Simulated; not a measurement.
**Ti3SiPd2: competing structures**

All numbers below come from DFT PBE, scalar-relativistic, plane waves, PAW. All cells share a 420 eV cutoff and Γ-centred k meshes spaced at most about 0.3 Å⁻¹ (about 0.25 or finer for metals, 2π included). Cells run with spin keep no moment; the others have no spin polarisation.

Energies over the elements count from the elements' standard structures at the same level, with no fitted energy shifts.

Temperature and zero-point effects are left out. Larger cells and other orderings weren't all tried, so the list isn't exhaustive. For metals, differences of a few meV/atom aren't resolved.

Invented guesses were relaxed alike, and ends that match in structure were merged. ΔE counts from the first row. Coordination counts Pd or Ti atoms around Si (for each partner element, those within 1.25 times its shortest distance or 1.15 times the sum of covalent radii, where it is the nearest in units of that sum or under 1.3). The ends were matched against large subsets of the Crystallography Open Database and the Materials Project, so a missing match doesn't prove that a structure is unreported.

```
#                         reached from  type and space group  atoms  Å³/atom  coordination  ΔE (meV/atom)  gap on mesh (eV)  in databases
1               Mg3HgAu2 type (P4/mmm)      P4/mmm (No. 123)      6     15.2          Si 8              0              0.00      no match
2  a cell proposed by chemical analogy         Pmma (No. 51)     12     15.3         Si 10              7              0.00      no match
3                Li3SmBi2 type (P-3m1)       P-3m1 (No. 164)      6     15.6         Si 14             36              0.00      no match
4                  AlSi3W2 type (P4mm)         P4mm (No. 99)      6     15.4          Si 8             51              0.00      no match
```

The lowest: Space group P4/mmm (No. 123), tetragonal, a = 2.822 Å, c = 11.446 Å. Around Ti on a site of symmetry 4mm lie 4 Si at 2.69 Å, 4 Ti at 2.82 Å and 4 Pd at 2.83 Å; Ti on a site of symmetry 4/mmm is surrounded by 8 Pd at 2.76 Å and 4 Ti at 2.82 Å; around Si lie 8 Ti at 2.69 Å and 4 Si at 2.82 Å; Pd is surrounded by 8 Ti at 2.76–2.83 Å and 4 Pd at 2.82 Å. Its energy over the elements is −0.56 eV/atom. It lies below the elements, which doesn't yet make it stable against other compounds or structures. An observed structure of this formula, if there is one, may be missing.

```cif
data_structure
_symmetry_space_group_name_H-M 'P4/mmm'
_symmetry_Int_Tables_number 123
_cell_length_a 2.8219
_cell_length_b 2.8219
_cell_length_c 11.4462
_cell_angle_alpha 90.000
_cell_angle_beta 90.000
_cell_angle_gamma 90.000
_cell_volume 91.15
loop_
_atom_site_label
_atom_site_type_symbol
_atom_site_symmetry_multiplicity
_atom_site_Wyckoff_symbol
_atom_site_fract_x
_atom_site_fract_y
_atom_site_fract_z
_atom_site_occupancy
Ti1 Ti 2 h 0.50000 0.50000 0.15719 1
Ti2 Ti 1 d 0.50000 0.50000 0.50000 1
Si1 Si 1 a 0.00000 0.00000 0.00000 1
Pd1 Pd 2 g 0.00000 0.00000 0.33284 1
```

The second: Space group Pmma (No. 51), orthorhombic, a = 4.712 Å, b = 7.952 Å, c = 4.905 Å. Around Ti on a site of symmetry m lie 2 Ti at 2.55–2.70 Å, 4 Si at 2.73–2.80 Å, 4 Pd at 2.75–2.81 Å and 2 Ti at 2.99 Å; around Ti on a site of symmetry mm2 lie 2 Ti at 2.70 Å, 8 Pd at 2.75–2.89 Å and 2 Ti at 3.05 Å; Si is surrounded by 2 Pd at 2.58 Å, 8 Ti at 2.73–2.80 Å and 2 Si at 2.94 Å; Pd has 1 Si at 2.58 Å, 8 Ti at 2.75–2.89 Å and 3 Pd at 2.79–2.95 Å. Counting Pd or Ti atoms around Si, the first has Si 8 and the second has Si 10. Cells relaxed within their symmetry can be saddle points. Some structure types and database cells were kept out of the candidates from the start, so a known form may be missing.
